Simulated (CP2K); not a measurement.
Runs of CP2K 2026.2 on ZrB. It takes space group Pmm2 (No. 25, orthorhombic). Conventional cell: a = 3.306 Å, b = 3.355 Å, c = 2.943 Å, α = 90.00°, β = 90.00°, γ = 90.00°. Zr (site symmetry mm2) is surrounded by 8 B at 2.60 to 2.99 Å and 2 Zr at 2.94 Å. Around B (site symmetry mm2) lie 8 Zr at 2.60 to 2.99 Å and 2 B at 2.94 Å. The cell was built by a generator and needn't be a form met in nature.

| potentials or basis | ADDED_MOS | gap on the mesh (eV) | pressure (GPa) | largest force (eV/Å) |
| --- | --- | --- | --- | --- |
| POTENTIAL_UZH Zr GTH-PBE-q12, B GTH-PBE-q3; ccGRB-D basis | [13] | none | -15.5 | (b) |
| GTH_POTENTIALS Zr GTH-PBE-q12, B GTH-PBE-q3; SZV-MOLOPT-SR-GTH basis | [6] | none | -22.7 | 0.45 |
| POTENTIAL_UZH Zr GTH-PBE-q12, B GTH-PBE-q3; DZVP-MOLOPT-PBE-GTH basis | [13] | none | -15.3 | 0.19 |
| POTENTIAL_UZH Zr GTH-PBE-q12, B GTH-PBE-q3; TZV2P-MOLOPT-PBE-GTH basis | [13] | none | -15.6 | (c) |
| GTH_POTENTIALS Zr GTH-PBE-q12, B GTH-PBE-q3; DZVP-MOLOPT-SR-GTH basis | [13] | none | -16.3 | (a) |
| POTENTIAL_UZH Zr GTH-PBE-q12, B GTH-PBE-q3; TZVP-MOLOPT-PBE-GTH basis | [13] | none | -15.5 | 0.22 |
| GTH_POTENTIALS Zr GTH-PBE-q12, B GTH-PBE-q3; TZVP-MOLOPT-SR-GTH basis | [13] | none | -16.2 | 0.22 |

Alike in all rows: task atomic charges; level PBE; no spin polarisation; cell as given; k mesh 8 × 8 × 9; smearing fermi-dirac 0.05 eV.

Problem. Estimate the missing entries.

Solution. (a) 0.18; (b) 0.23; (c) 0.21.

Caveats: the basis of atomic orbitals isn't converged, which shifts pressures, moduli and gaps; a minimal basis gives rough bond lengths, pressures and levels (some runs).

A k mesh can miss the band edges, and the runs leave out spin-orbit coupling on Zr.

A gap of «none» marks a metal or a gap under the smearing width.

Run times: 7 timed runs behind this (inputs of 2 atoms) needed 15 s to 2.7 min of wall time each (median 65 s), on one thread of Arm Neoverse V2. Launch command: `OMP_NUM_THREADS=1 cp2k.psmp -i zrb_charges.inp -o zrb_charges.out`. The hosts were shared with other jobs.
